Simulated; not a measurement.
Input

```yaml
crystal:
  lattice:
    - [5.8482009318, 0.0, 0.0]
    - [0.0, 5.8482009318, 0.0]
    - [0.0, 0.0, 5.8482009318]
  atoms:
    - { symbol: Sc, position: [0.0, 0.0, 0.0] }
    - { symbol: Sc, position: [0.5, 0.5, 0.5] }
    - { symbol: Sc, position: [0.25, 0.0, 0.5] }
    - { symbol: Sc, position: [0.75, 0.0, 0.5] }
    - { symbol: Sc, position: [0.5, 0.25, 0.0] }
    - { symbol: Sc, position: [0.5, 0.75, 0.0] }
    - { symbol: Sc, position: [0.0, 0.5, 0.25] }
    - { symbol: Sc, position: [0.0, 0.5, 0.75] }
hamiltonian:
  xc: pbe
  pseudopotentials:
    kind: paw
    paw:
      Sc: "pseudopotentials/Sc.paw"
basis:
  ecutwfc: 420
  fft_grid_basis: typed
kpoints:
  mp_grid: { grid: [5, 5, 5], shift: [0, 0, 0] }
magnetization:
  spin_polarized: false
scf:
  occupations: { method: fermi_dirac, width: 0.1 }
relax:
  max_steps: 60
  f_tol: 0.01
  cell: {}
```

Terminal output

```
Engine: dft, x86_64-unknown-linux-gnu
Pseudopotentials: kind: paw
Pseudopotential: Sc, paw, valence charge 11, recommended cutoff 420 eV (normal) 
Functional definition: PBE
  parameter kappa = 0.804
  parameter beta = 0.06672455060314922
  exchange = pbe_x(kappa = kappa, mu = beta*pi^2/3)
  correlation = pbe_c(beta = beta)
Crystal: 8 atoms, lattice volume = 200.017 Å³
Basis set: ecut = 420 eV, 3887 PW (Γ), exchange–correlation on 80×80×80 points (8 copies of the dense FFT grid, shifted against one another)
Bands: 53, of which v1, the nominal top of the filled ones, is band 44 counted from 1 (43 counted from 0)
Symmetry: 48 space group operations
Space group: Pm-3n (ITA 223), of the structure as read, at distance tolerance 5.8e-5 Å
k-points: 10 of 125
Non-local potential: Sc, projectors of the file, l = 0: 3, l = 1: 2, l = 2: 3, l = 3: 1
PAW form: soft (Blöchl's): semilocal exchange-correlation on the pseudo side does not see the compensation charge
PAW one-centre angular grid: Sc, 590 points (default); XC on 64 Gauss nodes
Initial density: superposition of atomic densities (neutral atoms: chi_scale 0, normalization atom), corrected by the library's trained network
Initial wavefunctions: pseudopotential atomic-orbital guess
Functional: x = pbe(κ = 0.804, μ = 0.2195149727645171), c = pbe(β = 0.06672455060314922)
SCF iter   1: F=—  HF=-17084.956934 eV  |F-HF|=—  |Δ(HF+E_count)|=         —  Δρ=5.21e-3  dr2=9.01e-2  ethr=1.77e-3  ⟨swp⟩=6.0  Hψ=2111  notcnv=0
SCF iter   2: F=—  HF=-17084.952561 eV  |F-HF|=—  |Δ(HF+E_count)|=   4.37e-3  Δρ=2.24e-3  dr2=1.34e-2  ethr=1.02e-4  ⟨swp⟩=2.0  Hψ=655  notcnv=0
SCF iter   3: F=—  HF=-17084.951415 eV  |F-HF|=—  |Δ(HF+E_count)|=   1.15e-3  Δρ=5.61e-4  dr2=6.53e-4  ethr=1.53e-5  ⟨swp⟩=2.0  Hψ=649  notcnv=0
SCF iter   4: F=—  HF=-17084.951444 eV  |F-HF|=—  |Δ(HF+E_count)|=   2.90e-5  Δρ=1.38e-4  dr2=3.70e-5  ethr=7.42e-7  ⟨swp⟩=2.0  Hψ=698  notcnv=0
SCF iter   5: F=—  HF=-17084.951079 eV  |F-HF|=—  |Δ(HF+E_count)|=   3.65e-4  Δρ=3.02e-5  dr2=1.68e-6  ethr=4.21e-8  ⟨swp⟩=2.4  Hψ=728  notcnv=0
SCF iter   6: F=—  HF=-17084.951079 eV  |F-HF|=—  |Δ(HF+E_count)|=   2.46e-7  Δρ=7.51e-6  dr2=1.07e-7  ethr=1.90e-9  ⟨swp⟩=2.0  Hψ=602  notcnv=0
SCF iter   7: F=-17084.951079 eV  HF=-17084.951079 eV  |F-HF|=4.40e-9  |Δ(HF+E_count)|=   2.11e-8  Δρ=1.86e-6  dr2=8.84e-9  ethr=1.14e-10  ⟨swp⟩=3.3  Hψ=1552  notcnv=0
SCF 1 converged in 7 iterations: F = -17084.951079 eV  dr2 = 8.84e-9
relax step   1: F+E_penalty+E_count = -17084.95107933 eV  Δ(F+E_penalty+E_count) = +0.000e0 eV  max|allowed force component| = 8.674e-18 eV/Å  Δτ_max = 0.0000 Å  P = +1.209 GPa  Ω = 200.017 Å³  (7 SCF iters, dr2 threshold 1.00e-7 eV, accepted)
...
  Σ components = -17084.968781   (vs F -17084.968781, Δ=0.00e0)
--- Forces (eV/Å), atoms counted from 1 ---
  atom   1  Sc     0.00000000     0.00000000     0.00000000
  atom   2  Sc     0.00000000    -0.00000000     0.00000000
  atom   3  Sc    -0.00000000     0.00000000    -0.00000000
  atom   4  Sc     0.00000000    -0.00000000     0.00000000
  atom   5  Sc    -0.00000000    -0.00000000     0.00000000
  atom   6  Sc     0.00000000     0.00000000    -0.00000000
  atom   7  Sc     0.00000000    -0.00000000    -0.00000000
  atom   8  Sc    -0.00000000     0.00000000    -0.00000000
  max |Σ_I F_I| component: 8.10e-18 eV/Å
--- Stress (GPa, compression-positive) ---
       -0.012643       0.000000      -0.000000
        0.000000      -0.012643       0.000000
       -0.000000       0.000000      -0.012643
  P = ⅓ Tr σ = -0.0126 GPa (-0.126 kbar)
--- Band table (eV; the first three rows and the last of 10) ---
  k-point 0: bands = ["-40.6861", "-40.6634", "-40.6634", "-40.6040", "-40.6040", "-40.6040", "-40.5501", "-40.5434", "-19.5585", "-19.5585", "-19.5175", "-19.3972", "-19.3972", "-19.3972", "-19.3042", "-19.3042", "-19.3042", "-19.2364", "-19.2364", "-19.2364", "-19.2088", "-19.2088", "-19.2088", "-19.1232", "-19.1232", "-19.1232", "-19.1210", "-19.1210", "-19.1210", "-19.0207", "-19.0207", "-19.0207", "3.7886", "7.0975", "7.0975", "7.3021", "8.0459", "8.0459", "8.0459", "8.4282", "8.4282", "8.4282", "8.6253", "8.6253", "8.6253", "8.8423", "8.8423", "8.8423", "8.9863", "9.1597", "9.1597", "9.4380", "10.1224"]
  k-point 1: bands = ["-40.6824", "-40.6646", "-40.6591", "-40.6106", "-40.6040", "-40.6040", "-40.5496", "-40.5443", "-19.5608", "-19.5442", "-19.4904", "-19.3938", "-19.3938", "-19.3737", "-19.3155", "-19.3155", "-19.2876", "-19.2338", "-19.2292", "-19.2292", "-19.2156", "-19.2156", "-19.2115", "-19.1464", "-19.1317", "-19.1199", "-19.1199", "-19.1159", "-19.1159", "-19.0700", "-19.0216", "-19.0216", "3.9927", "6.4803", "7.2319", "7.2439", "7.9294", "7.9294", "8.3535", "8.3535", "8.4484", "8.5097", "8.6202", "8.6730", "8.8147", "8.8147", "8.9683", "8.9683", "9.0928", "9.1188", "9.2871", "9.3346", "10.1260"]
  k-point 2: bands = ["-40.6749", "-40.6684", "-40.6459", "-40.6271", "-40.6040", "-40.6040", "-40.5482", "-40.5462", "-19.5605", "-19.5518", "-19.3887", "-19.3887", "-19.3708", "-19.3278", "-19.3278", "-19.3143", "-19.2687", "-19.2370", "-19.2370", "-19.2269", "-19.2185", "-19.2184", "-19.2116", "-19.2116", "-19.1672", "-19.1595", "-19.1148", "-19.1148", "-19.1083", "-19.1083", "-19.0230", "-19.0230", "4.5778", "5.4608", "7.3136", "7.4262", "7.7962", "7.7962", "8.3068", "8.3068", "8.3812", "8.7323", "8.8119", "8.9650", "8.9673", "8.9673", "8.9901", "9.0287", "9.1307", "9.2171", "9.2171", "9.3075", "10.1501"]
  k-point 9: bands = ["-40.6493", "-40.6455", "-40.6455", "-40.6270", "-40.6270", "-40.6257", "-40.5498", "-40.5496", "-19.4058", "-19.4058", "-19.4018", "-19.3253", "-19.3253", "-19.3224", "-19.3160", "-19.2873", "-19.2590", "-19.2586", "-19.2586", "-19.2266", "-19.2266", "-19.2231", "-19.2231", "-19.2077", "-19.2077", "-19.2017", "-19.1409", "-19.1403", "-19.1403", "-19.1349", "-19.1296", "-19.1296", "5.9566", "6.6418", "6.6447", "6.6447", "7.1766", "7.1766", "7.2060", "7.5753", "8.9061", "8.9061", "8.9389", "8.9389", "9.2272", "9.2272", "9.3213", "9.4202", "9.4538", "9.4538", "9.5149", "9.6364", "9.7380"]
--- Relaxed structure (3 steps of the walk, 3 accepted, 1 SCFs on fresh bases) ---
  F+E_penalty+E_count = -17084.96878147 eV   max|allowed force component| = 1.258e-17 eV/Å   (the final SCF, on the basis selected at the relaxed cell)
  cell:  # Å, volume = 204.8418 Å³
    - [5.894851427805888, -1.195681507140409e-33, 9.62964972193618e-35]
    - [-1.195681507140409e-33, 5.894851427805888, -1.2839532962581572e-34]
    - [9.62964972193618e-35, -1.2839532962581572e-34, 5.894851427805888]
  atoms:
    - { symbol: Sc, position: [-5.265958715317962e-35, 1.3936070700622623e-36, 1.1792059823603823e-37] }
    - { symbol: Sc, position: [0.5, 0.5, 0.5] }
    - { symbol: Sc, position: [0.25, 7.911400136199613e-36, 0.5] }
    - { symbol: Sc, position: [0.7499999999999999, 8.211561658982261e-36, 0.5] }
    - { symbol: Sc, position: [0.5, 0.25, -1.0859415092100552e-35] }
    - { symbol: Sc, position: [0.5, 0.7499999999999999, 2.5192127804971662e-36] }
    - { symbol: Sc, position: [1.5477078518479938e-35, 0.5, 0.25] }
    - { symbol: Sc, position: [9.966970564541457e-36, 0.5, 0.7499999999999999] }
```

Cost: the PBE relaxation behind this (8 atoms in its input) took 28 s (wall time) on 2 threads (processor not recorded). The program was a development build.
